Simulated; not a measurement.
Input

```yaml
crystal:
  lattice:
    - [3.5713706327, 0.0, 0.0]
    - [0.0, 3.5713706327, 0.0]
    - [0.0, 0.0, 3.5713706327]
  atoms:
    - { symbol: Ca, position: [0.0, 0.0, 0.0] }
hamiltonian:
  xc: pbe
  pseudopotentials:
    kind: paw
    paw:
      Ca: "pseudopotentials/Ca.paw"
basis:
  ecutwfc: 420
  fft_grid_basis: typed
kpoints:
  mp_grid: { grid: [15, 15, 15], shift: [0, 0, 0] }
magnetization:
  spin_polarized: false
scf:
  occupations: { method: fermi_dirac, width: 0.1 }
output:
  stress: true
```

Output

```
Engine: dft, x86_64-unknown-linux-gnu
Pseudopotentials: kind: paw
Pseudopotential: Ca, paw, valence charge 10, recommended cutoff 420 eV (normal) 
Functional definition: PBE
  parameter kappa = 0.804
  parameter beta = 0.06672455060314922
  exchange = pbe_x(kappa = kappa, mu = beta*pi^2/3)
  correlation = pbe_c(beta = beta)
Crystal: 1 atoms, lattice volume = 45.552 Å³
Basis set: ecut = 420 eV, 895 PW (Γ)
Bands: 9, of which v1, the nominal top of the filled ones, is band 5 counted from 1 (4 counted from 0)
Symmetry: 48 space group operations
Space group: Pm-3m (ITA 221), of the structure as read, at distance tolerance 3.6e-5 Å
k-points: 120 of 3375
Non-local potential: Ca, projectors of the file, l = 0: 3, l = 1: 2, l = 2: 2
PAW form: soft (Blöchl's): semilocal exchange-correlation on the pseudo side does not see the compensation charge
PAW one-centre angular grid: Ca, 110 points (default); XC on 64 Gauss nodes
Initial density: superposition of atomic densities (neutral atoms: chi_scale 0, normalization atom), corrected by the library's trained network
Initial wavefunctions: pseudopotential atomic-orbital guess
Functional: x = pbe(κ = 0.804, μ = 0.2195149727645171), c = pbe(β = 0.06672455060314922)
SCF iter   1: F=—  HF=-1816.481534 eV  |F-HF|=—  |Δ(HF+E_count)|=         —  Δρ=2.11e-3  dr2=3.73e-3  ethr=1.77e-3  ⟨swp⟩=5.6  Hψ=8686  notcnv=0
SCF iter   2: F=—  HF=-1816.481668 eV  |F-HF|=—  |Δ(HF+E_count)|=   1.34e-4  Δρ=1.41e-3  dr2=1.77e-3  ethr=3.73e-5  ⟨swp⟩=1.0  Hψ=2042  notcnv=0
SCF iter   3: F=—  HF=-1816.481682 eV  |F-HF|=—  |Δ(HF+E_count)|=   1.35e-5  Δρ=3.66e-4  dr2=1.47e-4  ethr=1.77e-5  ⟨swp⟩=1.3  Hψ=1124  notcnv=0
SCF iter   4: F=—  HF=-1816.481635 eV  |F-HF|=—  |Δ(HF+E_count)|=   4.69e-5  Δρ=7.74e-5  dr2=1.61e-6  ethr=1.47e-6  ⟨swp⟩=2.9  Hψ=1700  notcnv=0
SCF iter   5: F=—  HF=-1816.481637 eV  |F-HF|=—  |Δ(HF+E_count)|=   2.24e-6  Δρ=1.71e-5  dr2=3.48e-7  ethr=1.61e-8  ⟨swp⟩=2.8  Hψ=1704  notcnv=0
SCF iter   6: F=-1816.481637 eV  HF=-1816.481637 eV  |F-HF|=7.73e-9  |Δ(HF+E_count)|=   1.32e-7  Δρ=3.17e-6  dr2=1.12e-8  ethr=1.00e-9  ⟨swp⟩=3.9  Hψ=2968  notcnv=0
SCF 1 converged in 6 iterations: F = -1816.481637 eV  dr2 = 1.12e-8
SCF converged after 6 iterations
Free energy (F): -1816.481637 eV
Harris-Foulkes:  -1816.481637 eV  (|F-HF|=7.73e-9)
Internal energy: -1816.445393 eV  (E = F + TS)
E sigma→0 (E₀):  -1816.463515 eV
Entropy (-TS):   -0.036244 eV (-36.244 meV/atom)
Fermi energy:    4.357061 eV
--- Per-component energies (eV) ---
  E_band       = -183.256807
  E_kinetic    = 275.382883
  E_local      = -890.490385  (includes V_loc(G=0)·N_el)
  E_nonlocal   = 63.744542
  E_hartree    = 300.839462
  E_xc         = -135.672706
  E_vxc        = -169.091497  (∫ρ·V_xc dr)
  E_paw        = -858.254813  (= ΣΔE_a)
  E_vpaw       = -64.478252  (= ΣTr[D̂ρ^β])
  E_aug_tail   = -0.000006  (compensation charges beyond the density's cutoff)
  E_ewald      = -571.994369
  E_smearing   = -0.036244  (= −TS)
  E_closure    = -0.000000  (closes the sum)
  Σ components = -1816.481637   (vs F -1816.481637, Δ=0.00e0)
--- Stress (GPa, compression-positive) ---
       -0.389177       0.000000       0.000000
        0.000000      -0.389177       0.000000
        0.000000       0.000000      -0.389177
  P = ⅓ Tr σ = -0.3892 GPa (-3.892 kbar)
```

The PBE equation of state behind this took 3.7 s (wall time) on one thread (processor not recorded). The program was a development build.
